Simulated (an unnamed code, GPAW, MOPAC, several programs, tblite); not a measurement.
SbBi (puckered monolayer) from semi-empirical methods to plane-wave DFT

A free-standing puckered monolayer of SbBi, relaxed with r2SCAN in the unnamed code, was computed with several methods. In-plane lattice: a = 5.038 Å, b = 4.415 Å, γ = 90.0°; thickness between the outer nuclei 2.96 Å. Sb has 1 Sb at 2.82 Å and 2 Bi at 2.98 Å; Bi has 2 Sb at 2.98 Å and 1 Bi at 3.01 Å. Note: simulated data, non-magnetic, for a generated structure that need not be the stable one.

```yaml
crystal:
  lattice:
    - [5.03803, 0.00000, 0.00000]
    - [0.00000, 4.41530, 0.00000]
    - [0.00000, 0.00000, 29.18567]
  atoms:
    - { symbol: Sb, position: [0.04661, 0.00000, 0.37319] }
    - { symbol: Bi, position: [0.44484, 0.50000, 0.37621] }
    - { symbol: Bi, position: [0.55516, 0.50000, 0.27479] }
    - { symbol: Sb, position: [0.95339, 0.00000, 0.27782] }
```
Periodic in the plane only; c spans the vacuum.

Gaps and times are for a single point on this cell. Times are rough, from shared hosts (Arm Neoverse V1), and each method has its own mesh and cell size. PM7 (MOPAC): levels, charges or heat of formation failed a check of plausibility, so no values are given. PM6 (MOPAC), PM7 (MOPAC), GFN1-xTB (tblite), GFN2-xTB (tblite) treat a cluster of cells at its zone centre, which samples few k points: where these miss a band edge, the gap comes out too large for that reason alone. Gaps from k meshes are read at a limited set of points (mesh, symmetry points, PBE's band edges), so each method's own least gap may be somewhat smaller. xTB and the PM methods were fitted mostly to molecules, and can miss a solid's gap by electronvolts. Minimal bases can be far off for gaps. d marks a direct gap, i an indirect one (no mark: not told apart).

| method | kind | gap (eV) | atoms computed | processor time |
| --- | --- | --- | --- | --- |
| GFN1-xTB (tblite) | tight binding | 1.52 | 16 | – |
| GFN2-xTB (tblite) | tight binding | 1.19 | 16 | – |
| PM6 (MOPAC) | semi-empirical | 4.90 | 16 | – |
| light PBE (260 eV and a coarse mesh) | light plane-wave | 0.06 d | 4 | 5.5 s |
| PBE/single zeta (GPAW) | small basis | 0.08 d | 4 | – |
| PM7 (MOPAC) | semi-empirical | – | 16 | – |
| PBE | semilocal | 0 | 4 | 36 s |
| r2SCAN | semilocal | 0.14 d | 4 | 93 s |

Against r2SCAN (0.14 eV) and with closed or daggered gaps left aside, the nearest gap at the points sampled is that of PBE/single zeta (GPAW) (-0.06 eV) and the farthest that of PM6 (MOPAC) (+4.76 eV). r2SCAN is only a yardstick of convenience: semilocal gaps usually lie below measured ones, which GLLB-SC and hybrids aim to mend.

Runs without a result: GLLB-SC (GPAW) (single point, out of time).

With PBE the bands overlap or touch, or nearly. Semilocal functionals can close a real gap, so this doesn't show a metal; small gaps of other methods may in turn close between the points read or with spin-orbit coupling, and the solid may be a semimetal.

Spin-orbit coupling is left out; in compounds of Pb, Bi, Tl or Hg it can lower a gap by up to about 1 eV, split its edges or invert the bands.
